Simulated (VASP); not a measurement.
# SiC: relaxation with set parts of the cell free, by free to move

SiC, P1 (no. 1), 8 atoms in the cell. SCAN, constrained relaxation; PAW potentials Si, C (PBE set).

| Free to move | Volume (Å³/atom) | Pressure in a fresh run at the final cell (GPa) | Pressure printed at the end of the relaxation (GPa) | Ionic steps, all stages | Electronic steps, all stages |
|---|---|---|---|---|---|
| atoms | 10.514 | -4.46 | -4.46 | 11 | 118 |
| atoms, shape and volume | 10.300 | 0.00 | 0.00 | 13 | 135 |
| atoms and shape at fixed volume | 10.514 | -4.47 | -4.47 | 12 | 130 |
| shape alone | 10.514 | -4.01 | -4.01 | 9 | 93 |
| shape and volume | 10.322 | 0.00 | -0.01 | 11 | 107 |
| volume alone | 10.326 | 0.00 | -0.01 | 7 | 85 |
| atoms and volume | 10.300 | 0.02 | 0.02 | 11 | 120 |
| atoms and the z components of the lattice | 10.408 | -2.32 | -2.32 | 13 | 120 |
| atoms and the x and y components of the lattice | 10.327 | -0.58 | -0.58 | 12 | 131 |
| atoms and the y and z components of the lattice | 10.325 | -0.56 | -0.56 | 12 | 125 |

Limits: the start was distorted on purpose (random strain, atoms moved at random), so the space group given is the start's and not the crystal's.

## Input of the first row

INCAR.step1:
```
SYSTEM = SiC
PREC = Accurate
ENCUT = 550
EDIFF = 1E-6
ISMEAR = 0
SIGMA = 0.05
LREAL = .FALSE.
LASPH = .TRUE.
NELM = 100
ALGO = Normal
LWAVE = .FALSE.
LCHARG = .FALSE.
METAGGA = SCAN
LMIXTAU = .TRUE.
IBRION = 2
NSW = 80
ISIF = 2
EDIFFG = -0.01
POTIM = 0.5
ISYM = 0
KPAR = 4
```

INCAR.step3, as INCAR.step1 but for:
```
- IBRION = 2
- NSW = 80
- EDIFFG = -0.01
- POTIM = 0.5
+ NSW = 0
```

KPOINTS:
```
k-points
0
Gamma
  4 4 4
```

POSCAR.step1:
```
SiC
1.0
    4.3730610000     -0.0104930000     -0.0045000000
   -0.0104930000      4.3974550000      0.0223890000
   -0.0045000000      0.0223890000      4.3738880000
Si C
4 4
Direct
    0.0068360000      0.0044020000      0.0009470000
   -0.0106380000      0.5052890000      0.5021760000
    0.4974830000      0.0018530000      0.5013090000
    0.5062910000      0.4959950000      0.0032400000
    0.2453680000      0.2439680000      0.2423360000
    0.2595200000      0.7461150000      0.7443460000
    0.7448870000      0.2429680000      0.7475320000
    0.7502530000      0.7594090000      0.2581150000
```

POSCAR.step3:
```
SiC
1.0
    4.3730610000     -0.0104930000     -0.0045000000
   -0.0104930000      4.3974550000      0.0223890000
   -0.0045000000      0.0223890000      4.3738880000
Si C
4 4
Direct
    0.0004169265      0.9999467325      0.9998188312
    0.0003737532      0.4999318315      0.4997938006
    0.5003810097      0.9999198692      0.4997950530
    0.5003841780      0.4998961549      0.9998187854
    0.2495649497      0.2500569618      0.2501720927
    0.2496421547      0.7500854775      0.7501975147
    0.7495996360      0.2500694228      0.7501896680
    0.7496373922      0.7500925498      0.2502152543
```

Commands (each step's output is kept before the next begins):
```
cat potpaw_PBE.64/Si/POTCAR potpaw_PBE.64/C/POTCAR > POTCAR
cp INCAR.step1 INCAR
cp POSCAR.step1 POSCAR
mpirun -np 4 vasp_std > vasp.out
cp CONTCAR POSCAR
mpirun -np 4 vasp_std > vasp.out
# POSCAR: the CONTCAR of the step before
cp INCAR.step3 INCAR
cp POSCAR.step3 POSCAR
mpirun -np 4 vasp_std > vasp.out
```

Changes of the last row against the first:
```
(steps 1 and 2)
- ISIF = 2
+ ISIF = 3
+ LATTICE_CONSTRAINTS = .FALSE. .TRUE. .TRUE.
```

VASP 6.6.1 took 264 s on 4 cores (Intel Xeon 6975P-C (Granite Rapids)), a shared host.
